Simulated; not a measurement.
An input:

```yaml
crystal:
  lattice:
    - [0.0, 2.4713809558, 2.4713809558]
    - [2.4713809558, 0.0, 2.4713809558]
    - [2.4713809558, 2.4713809558, 0.0]
  atoms:
    - { symbol: Cr, position: [0.125, 0.125, 0.125] }
    - { symbol: Cr, position: [0.875, 0.875, 0.875] }
hamiltonian:
  xc: lda
  pseudopotentials:
    kind: paw
    paw:
      Cr: "pseudopotentials/Cr.paw"
basis:
  ecutwfc: 420
  fft_grid_basis: typed
kpoints:
  mp_grid: { grid: [18, 18, 18], shift: [0, 0, 0] }
magnetization:
  spin_polarized: false
scf:
  occupations: { method: fermi_dirac, width: 0.1 }
```

Output

```
Warning: the record states the generating functional pbe (its physics header spells it `PBE`), which answers neither for hamiltonian.xc's functional nor for the lda family's — results may be inconsistent (PPs are generated against a specific XC)
Engine: dft, aarch64-unknown-linux-gnu
Pseudopotentials: kind: paw
Pseudopotential: Cr, paw, valence charge 14, recommended cutoff 420 eV (normal) 
Functional definition: SPW92
  exchange = slater_x
  correlation = pw_c
Crystal: 2 atoms, lattice volume = 30.189 Å³
Basis set: ecut = 420 eV, 609 PW (Γ)
Bands: 18, of which v1, the nominal top of the filled ones, is band 14 counted from 1 (13 counted from 0)
Symmetry: 48 space group operations
Space group: Fd-3m (ITA 227), of the structure as read, at distance tolerance 3.1e-5 Å
k-points: 195 of 5832
Non-local potential: Cr, projectors of the file, l = 0: 3, l = 1: 2, l = 2: 3, l = 3: 1
PAW form: soft (Blöchl's): semilocal exchange-correlation on the pseudo side does not see the compensation charge
PAW frozen core: Cr, regenerated for the run's functional, and the local potential with it (the file was generated under x = pbe(κ = 0.804, μ = 0.2195149727645171), c = pbe(β = 0.06672455060314922))
PAW one-centre angular grid: Cr, 590 points (default); XC on 64 Gauss nodes
Initial density: superposition of atomic densities (neutral atoms: chi_scale 0, normalization atom), corrected by the library's trained network
Initial wavefunctions: pseudopotential atomic-orbital guess
Functional: x = slater, c = lda
SCF iter   1: F=—  HF=-6641.716408 eV  |F-HF|=—  |Δ(HF+E_count)|=         —  Δρ=7.89e-3  dr2=6.24e-3  ethr=1.77e-3  ⟨swp⟩=3.1  Hψ=13427  notcnv=0
SCF iter   2: F=—  HF=-6641.716025 eV  |F-HF|=—  |Δ(HF+E_count)|=   3.83e-4  Δρ=4.37e-3  dr2=2.82e-3  ethr=2.23e-5  ⟨swp⟩=2.7  Hψ=6256  notcnv=0
SCF iter   3: F=—  HF=-6641.715838 eV  |F-HF|=—  |Δ(HF+E_count)|=   1.87e-4  Δρ=1.06e-3  dr2=1.61e-4  ethr=1.01e-5  ⟨swp⟩=1.8  Hψ=3879  notcnv=0
SCF iter   4: F=—  HF=-6641.715825 eV  |F-HF|=—  |Δ(HF+E_count)|=   1.31e-5  Δρ=1.96e-4  dr2=1.10e-5  ethr=5.76e-7  ⟨swp⟩=2.9  Hψ=6454  notcnv=0
SCF iter   5: F=—  HF=-6641.715824 eV  |F-HF|=—  |Δ(HF+E_count)|=   4.89e-7  Δρ=4.77e-5  dr2=5.04e-7  ethr=3.93e-8  ⟨swp⟩=2.1  Hψ=4515  notcnv=0
SCF iter   6: F=-6641.715824 eV  HF=-6641.715824 eV  |F-HF|=3.21e-8  |Δ(HF+E_count)|=   1.01e-8  Δρ=1.36e-5  dr2=6.27e-8  ethr=3.57e-10  ⟨swp⟩=2.0  Hψ=7076  notcnv=0
SCF 1 converged in 6 iterations: F = -6641.715824 eV  dr2 = 6.27e-8
SCF converged after 6 iterations
Free energy (F): -6641.715824 eV
Harris-Foulkes:  -6641.715824 eV  (|F-HF|=3.21e-8)
Internal energy: -6641.597511 eV  (E = F + TS)
E sigma→0 (E₀):  -6641.656668 eV
Entropy (-TS):   -0.118313 eV (-59.157 meV/atom)
Fermi energy:    13.369236 eV
--- Per-component energies (eV) ---
  E_band       = -428.624433
  E_kinetic    = 695.510275
  E_local      = -3296.448516  (includes V_loc(G=0)·N_el)
  E_nonlocal   = 180.338874
  E_hartree    = 1422.539984
  E_xc         = -275.459538
  E_vxc        = -353.296155  (∫ρ·V_xc dr)
  E_paw        = -2292.933160  (= ΣΔE_a)
  E_vpaw       = -499.793313  (= ΣTr[D̂ρ^β])
  E_aug_tail   = 0.000676  (compensation charges beyond the density's cutoff)
  E_ewald      = -3075.876355
  E_core_change = 0.730249  (= ΣΔE_core)
  E_smearing   = -0.118313  (= −TS)
  E_closure    = 0.000000  (closes the sum)
  Σ components = -6641.715824   (vs F -6641.715824, Δ=0.00e0)
```

Run time: the run behind this (2 atoms in its input) took 2.4 s (wall time) on 2 threads (processor not recorded). The program was a development build.
